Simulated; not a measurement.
**Equation of state of manganese, dhcp**

The calculation used DFT, LDA (PW92), plane waves (420 eV) with PAW, scalar-relativistic. (PAW data from PBE, frozen cores regenerated.)

The cell is scaled uniformly from the relaxed one, with fractional coordinates and shape fixed. Energies are extrapolated to zero smearing, pressures are those at the given smearing. Magnetic state: non-magnetic.

```
V (Å³/atom)  E − E₀ (meV/atom)  P (GPa)
      8.839              186.1    55.78
      9.241               76.0    33.03
      9.642               17.3    14.69
     10.044                0.0    -0.10
     10.446               16.0   -12.04
     10.848               59.0   -21.66
     11.249              123.6   -29.40
```

Problem. Fit a third-order Birch-Murnaghan equation.

Solution. V₀ = 10.04 Å³/atom, B₀ = 332 GPa, B₀′ = 4.3.

Cost: 7 timed runs behind this (inputs of 4 atoms) took 8.1 to 16 s of wall time each (median 9.9 s), on 2 threads (processor not recorded). The program was a development build.
